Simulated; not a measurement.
Zincblende LaN at its r2SCAN geometry, run in a plane-wave code at 4 levels of theory. Non-magnetic throughout. Whether this structure exists isn't addressed.

The r2SCAN input:
```yaml
crystal:
  lattice:
    - [0.0, 2.8023844611, 2.8023844611]
    - [2.8023844611, 0.0, 2.8023844611]
    - [2.8023844611, 2.8023844611, 0.0]
  atoms:
    - { symbol: La, position: [0.0, 0.0, 0.0] }
    - { symbol: "N", position: [0.25, 0.25, 0.25] }
kpoints:
  mp_grid: { grid: [8, 8, 8] }
  band_path:
    path:
      - [0.0, 0.0, 0.0]
      - [-0.5, -0.5, 0.0]
      - [-0.375, -0.375, 0.25]
      - [-0.375, 0.0, 0.375]
      - [0.0, 0.0, 0.5]
      - [-0.5, -0.25, 0.25]
      - [0.0, 0.5, 0.5]
    npoints: 1
hamiltonian:
  xc: r2scan
scf:
  occupations: { method: fixed }
  n_extra_bands: 4
output:
  forces: true
  stress: true
  eigenvalues: true
  write_density: true
  write_potential: true
  elf: true
  volumetric_format: npy
```

Main results, then, where recorded, the levels near the gap in eV from the Fermi energy (columns number the bands from 0), one row a point of the path (Γ, X, U, K, L, W, X):
```
Crystal: 2 atoms, lattice volume = 44.016 Å³
Symmetry: 24 space group operations
Space group: F-43m (ITA 216)
```
```
Basis set: ecut = 500 eV, 1139 PW (Γ)
k-points: 29 of 512 (time reversal used)
SCF converged after 7 iterations
Free energy (F): -6652.365214 eV
Fermi energy:    9.125758 eV
--- Stress (GPa, compression-positive) ---
       -0.002278       0.000000       0.000000
        0.000000      -0.002278       0.000000
        0.000000       0.000000      -0.002278
  P = ⅓ Tr σ = -0.0023 GPa (-0.023 kbar)
```
```tsv
band_4	band_5	band_6	band_7	band_8	band_9	band_10
-12.384	-2.035	-2.035	-2.035	1.510	4.291	4.291
-10.709	-2.552	0.000	0.000	2.509	3.731	4.452
-10.601	-1.930	-0.461	-0.288	2.367	3.904	4.324
-10.601	-1.930	-0.461	-0.288	2.367	3.904	4.324
-11.127	-1.422	-1.422	-0.586	2.882	4.167	4.204
-10.513	-1.336	-1.189	-0.229	2.616	3.714	4.390
-10.709	-2.552	0.000	0.000	2.509	3.731	4.452
```

r2SCAN gives an indirect gap of 1.51 eV, from X to Γ; the least direct gap is 2.51 eV at X.

Task: Another run on the same cell gave
```
Basis set: ecut = 420 eV, 869 PW (Γ)
k-points: 16 of 216 (time reversal used)
hybrid outer 1: dexx = +1.498e-2 eV, tail = 3.95e-5 eV
hybrid outer 2: dexx = +1.039e-6 eV, tail = 3.06e-8 eV, Δε = 4.76e-3 eV
hybrid SCF converged: 2 outer / 9 inner (+4 warm-up)
Free energy (F): -6640.930448 eV
Fermi energy:    8.689188 eV
--- Stress (GPa, compression-positive) ---
       -0.643530       0.000000       0.000000
        0.000000      -0.643530       0.000000
        0.000000       0.000000      -0.643530
  P = ⅓ Tr σ = -0.6435 GPa (-6.435 kbar)
```
```tsv
band_4	band_5	band_6	band_7	band_8	band_9	band_10
-12.979	-2.178	-2.178	-2.178	2.170	6.060	6.060
-11.139	-2.763	0.000	0.000	3.196	4.839	6.500
-11.028	-2.090	-0.492	-0.300	2.989	5.032	5.869
-11.028	-2.090	-0.492	-0.300	2.989	5.032	5.869
-11.601	-1.519	-1.519	-0.692	3.886	5.675	5.675
-10.935	-1.468	-1.275	-0.183	3.229	4.527	6.304
-11.139	-2.763	0.000	0.000	3.196	4.839	6.500
```
Which level of theory and mesh gave it?

Result: It is HSE06, judged by the exchange loop and the size of the gap (a near hybrid could fit too), on 6×6×6; the blocks that differ from the first input, but for the band path:
```yaml
kpoints:
  mp_grid: { grid: [6, 6, 6] }
hamiltonian:
  xc: hse06
```
The HSE06 gap is indirect, 2.17 eV (X to Γ), below the direct gap of 3.20 eV at X. The mean pressure is -0.6 GPa (compression positive), so HSE06 would shrink the cell's volume. (The program warns that its thresholds are loose for a hybrid's stress.)

HSE06+SOC. Against the first input these blocks differ (the band path and keys that only write files left aside):
```yaml
kpoints:
  mp_grid: { grid: [4, 4, 4] }
hamiltonian:
  xc: hse06
scf:
  occupations: { method: fixed }
  n_extra_bands: 8
magnetization:
  noncollinear: true
  spin_orbit: true
output:
  eigenvalues: true
```

```
Basis set: ecut = 420 eV, 869 PW (Γ)
k-points: 8 of 64 (time reversal used)
Exchange kernel: α = 0.2500, screened, ω = 0.2079 Å⁻¹, Wigner–Seitz truncation, v(0) = 1025.5533 eV·Å³, q-mesh 4×4×4
hybrid outer 1: dexx = +1.451e-2 eV, tail = 3.20e-5 eV
hybrid outer 2: dexx = +5.596e-7 eV, tail = 8.27e-8 eV, Δε = 4.25e-3 eV
hybrid SCF converged: 2 outer / 12 inner (+8 warm-up)
Free energy (F): -6639.442692 eV
Fermi energy:    8.768397 eV
```
```tsv
band_8	band_9	band_10	band_11	band_12	band_13	band_14	band_15	band_16	band_17	band_18	band_19	band_20	band_21
-13.076	-13.076	-2.280	-2.280	-2.266	-2.266	-2.266	-2.266	2.085	2.085	5.960	5.960	5.960	5.960
-11.174	-11.174	-2.853	-2.853	-0.199	-0.199	0.000	0.000	3.114	3.114	4.758	4.758	6.427	6.427
-11.333	-10.808	-2.187	-2.177	-0.637	-0.593	-0.406	-0.327	2.843	2.957	4.947	4.955	5.775	5.821
-11.333	-10.808	-2.187	-2.177	-0.637	-0.593	-0.406	-0.327	2.843	2.957	4.947	4.955	5.775	5.821
-11.634	-11.634	-1.638	-1.638	-1.593	-1.593	-0.776	-0.776	3.800	3.800	5.581	5.581	5.601	5.601
-11.296	-10.667	-1.568	-1.565	-1.372	-1.359	-0.316	-0.235	3.000	3.282	4.398	4.489	6.188	6.218
-11.174	-11.174	-2.853	-2.853	-0.199	-0.199	0.000	0.000	3.114	3.114	4.758	4.758	6.427	6.427
```

HSE06+SOC gives an indirect gap of 2.08 eV, from X to Γ; the least direct gap is 3.11 eV at X.

Task: Another run on the same cell gave
```
Basis set: ecut = 420 eV, 869 PW (Γ)
k-points: 16 of 216 (time reversal used)
hybrid outer 1: dexx = +3.323e-3 eV, tail = 6.62e-6 eV
hybrid outer 2: dexx = +4.093e-7 eV, tail = 1.93e-8 eV, Δε = 1.50e-3 eV
hybrid SCF converged: 2 outer / 11 inner (+4 warm-up)
Free energy (F): -6638.177296 eV
Fermi energy:    8.802497 eV
--- Stress (GPa, compression-positive) ---
       -0.082630       0.000000       0.000000
        0.000000      -0.082630       0.000000
        0.000000       0.000000      -0.082630
  P = ⅓ Tr σ = -0.0826 GPa (-0.826 kbar)
```
```tsv
band_4	band_5	band_6	band_7	band_8	band_9	band_10
-12.309	-2.080	-2.080	-2.080	1.996	5.316	5.316
-10.631	-2.674	0.000	0.000	3.062	4.466	5.533
-10.523	-2.023	-0.473	-0.296	2.870	4.660	5.267
-10.523	-2.023	-0.473	-0.296	2.870	4.660	5.267
-11.057	-1.460	-1.460	-0.657	3.589	5.060	5.103
-10.434	-1.417	-1.234	-0.208	3.128	4.305	5.431
-10.631	-2.674	0.000	0.000	3.062	4.466	5.533
```
Which level of theory and mesh gave it?

Result: It is DDH-PBE0, judged by the exchange loop and the size of the gap (a near hybrid could fit too), on 6×6×6; the blocks that differ from the first input, but for the band path:
```yaml
crystal:
  host: atoms
kpoints:
  mp_grid: { grid: [6, 6, 6] }
hamiltonian:
  xc:
    exchange: pbe
    correlation: pbe
    exx: { coeff: inverse_dielectric }
```
DDH-PBE0 gives an indirect gap of 2.00 eV, from X to Γ; the least direct gap is 3.06 eV at X. The mean stress, -0.1 GPa, is small, and the program warns that its thresholds are loose for a hybrid's stress.

The hybrids run on coarser meshes, which limits their stresses and small splittings of levels.

Totals of different functionals, or with and without spin-orbit coupling, can't be compared.

Only the levels marked +SOC include spin-orbit coupling.

The meshes of the hybrids are coarse, so their gaps aren't converged to the digits shown.

Timing: 8 timed runs behind this (inputs of 2 atoms) needed 1.9 s to 2.3 min of wall time each (median 11 s), on 2 threads of Arm Neoverse V1. Of these: PBE band structure, 1.9 s; r2SCAN single point, 3.5 s; PBE relaxation, 5.8 s; r2SCAN relaxation, 8.4 s; HSE06 single point, 77 s. Launch command: `dft run input.yaml --threads 2 --pin off --max-ram 2211MiB --backend cpu --events-out ev --progress --plain --runs-dir out`. The times give a sense of scale, and aren't a controlled comparison. The machines were shared, and the program was a development build.
